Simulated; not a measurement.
**Energy ranking of V2Te6Mo structures**

The calculation used DFT PBE, scalar-relativistic, plane waves, PAW. Settings: cutoff 420 eV, Γ-centred meshes spaced at most about 0.3 Å⁻¹, and about 0.25 Å⁻¹ or finer for metals (2π included), Gaussian smearing. Spin is collinear.

Formation energies are uncorrected and refer to the elements' standard structures at the same level.

These are static total energies at zero pressure. The comparison covers the computed candidates alone. For metals, differences of a few meV/atom aren't resolved. Weakly bound directions are ill-defined at this level, which has no dispersion term (P-6m2 at 32.3 Å³/atom, P-6m2 at 31.4 Å³/atom, R-3, P-31m, P-3m1), and this can change margins and order among such cells. Spin–orbit coupling, which can matter for Te, is left out. Kohn–Sham gaps at this level usually fall short of measured ones. The missing spin–orbit coupling can work the other way here. The reference form of Te is held partly by dispersion forces, which this level lacks. The magnetic state reached may not be the lowest.

Invented guesses were relaxed alike, and ends that match in structure, energy and magnetic state were merged. ΔE counts from the first row. Coordination counts Te atoms around Mo and V (those within 1.25 times the shortest such distance or 1.15 times the sum of covalent radii, 1.27 where that leaves under three). The ends were matched against large subsets of the Crystallography Open Database and the Materials Project, so a missing match doesn't prove that a structure is unreported.

```
#                              reached from  type and space group  atoms  Å³/atom  coordination  ΔE (meV/atom)  gap on mesh (eV)                                        moments  in databases
1           V/Mo ordered on a cell of Te2Mo       P-6m2 (No. 187)      9     32.3     V 6, Mo 6              0              0.09                               parallel, 1.0 μB      no match
2           V/Mo ordered on a cell of Te2Mo       P-6m2 (No. 187)      9     31.4     V 6, Mo 6              2              0.08                                opposed, 1.0 μB      no match
3  V and Mo ordered on cadmium iodide sites         R-3 (No. 148)      9     28.6     V 6, Mo 6             52              0.00  opposed, unequal moments (V +0.8, Mo -0.7 μB)      no match
4  V and Mo ordered on cadmium iodide sites       P-31m (No. 162)      9     28.8     V 6, Mo 6             52              0.00  opposed, unequal moments (V +0.8, Mo -0.7 μB)      no match
5  V and Mo ordered on cadmium iodide sites       P-3m1 (No. 164)      9     27.7     V 6, Mo 6             58              0.00                               parallel, 0.9 μB      no match
```

The first two are tied within the noise. The first: Space group P-6m2 (No. 187), hexagonal, a = 3.587 Å, c = 26.057 Å. Around V lie 6 Te at 2.71–2.72 Å; Te on its first site is surrounded by 3 Mo at 2.74 Å; Te on its second site has 3 V at 2.72 Å; Te on its third site is surrounded by 3 V at 2.71 Å; Mo has 6 Te at 2.74 Å. Its energy over the elements is −0.292 eV/atom. It lies below the elements, which doesn't yet make it stable against other compounds or structures. An observed structure of this formula, if there is one, may be missing.

```
V Te Mo
1.0
     3.58746    0.00000    0.00000
    -1.79373    3.10683    0.00000
     0.00000    0.00000   26.05730
V Te Mo
2 6 1
Direct
  0.66667 0.33333 0.71300
  0.66667 0.33333 0.28700
  0.66667 0.33333 0.93105
  0.00000 0.00000 0.64556
  0.00000 0.00000 0.21966
  0.00000 0.00000 0.78034
  0.00000 0.00000 0.35444
  0.66667 0.33333 0.06895
  0.00000 0.00000 0.00000
```

The second: Space group P-6m2 (No. 187), hexagonal, a = 3.586 Å, c = 25.372 Å. V has 6 Te at 2.72 Å; Te on its first site is surrounded by 3 V at 2.72 Å; around Te on its second site lie 3 Mo at 2.74 Å; Mo is surrounded by 6 Te at 2.74 Å; 1 more site not described. Counting Te atoms around Mo and V, the first and the second both have V 6, Mo 6. Shaken at random and relaxed again, row 1 came back. Cells without such a test can be saddle points.

```
V Te Mo
1.0
     3.58636    0.00000    0.00000
    -1.79318    3.10588    0.00000
     0.00000    0.00000   25.37175
V Te Mo
2 6 1
Direct
  0.00000 0.00000 0.16576
  0.00000 0.00000 0.83424
  0.33333 0.66667 0.09654
  0.33333 0.66667 0.42921
  0.33333 0.66667 0.76502
  0.33333 0.66667 0.90346
  0.33333 0.66667 0.23498
  0.33333 0.66667 0.57079
  0.00000 0.00000 0.50000
```

Some structure types and database cells were kept out of the candidates from the start, so a known form may be missing.
